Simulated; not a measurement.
# MgCl2 (fluorite): gap against strain (isotropic on every length)

MgCl2 built on the fluorite prototype, relaxed with r2SCAN, then strained (isotropic on every length; changes of length per length, axes as in the cell below) with the atoms relaxed again within the symmetry that is left. The symmetry is Fm-3m (No. 225, cubic); a = 6.333 Å in the conventional setting, 21.16 Å³ an atom. Mg is surrounded by 8 Cl at 2.74 Å; Cl is surrounded by 4 Mg at 2.74 Å. The cell comes from a prototype generator: it can be a known phase or a hypothetical one. Spin polarisation is off.

```
Mg Cl
1.0
     0.00000    3.16640    3.16640
     3.16640    0.00000    3.16640
     3.16640    3.16640    0.00000
Mg Cl
1 2
Cartesian
  0.0000 0.0000 0.0000
  1.5832 1.5832 1.5832
  4.7496 4.7496 4.7496
```

Gaps are the least over each mesh (PBE 8×8×8, r2SCAN 8×8×8, HSE06 6×6×6 when unstrained) and the special points, which keep their unstrained names; stress is the change from the unstrained cell, compression positive.

```tsv
strain (%)	gap, PBE (eV)	gap, r2SCAN (eV)	gap, HSE06 (eV)	edges, HSE06	mean stress, r2SCAN (GPa)	energy rise, r2SCAN (meV/atom)
0.0	3.326	4.161	4.594	X → Γ	0.00	0.0
+0.49	3.259	4.093	4.523	X → Γ	-0.75	0.8
+2.0	3.063	3.892	4.316	X → Γ	-2.77	11.8
+3.95	2.827	3.649	4.065	X → Γ	-4.78	43.3
```

The meshes of the hybrids are coarse, so their gaps aren't converged to the digits shown.

Wall time of the runs with 3 atoms in the input: PBE single point (4 runs), 0.7 to 6.3 s each; r2SCAN single point (4 runs), 1.8 to 13 s each; HSE06 single point (4 runs), 28 s to 4.5 min each. They ran on 2 to 4 threads (processor not recorded). The times give a sense of scale, and aren't a controlled comparison. The program was a development build.
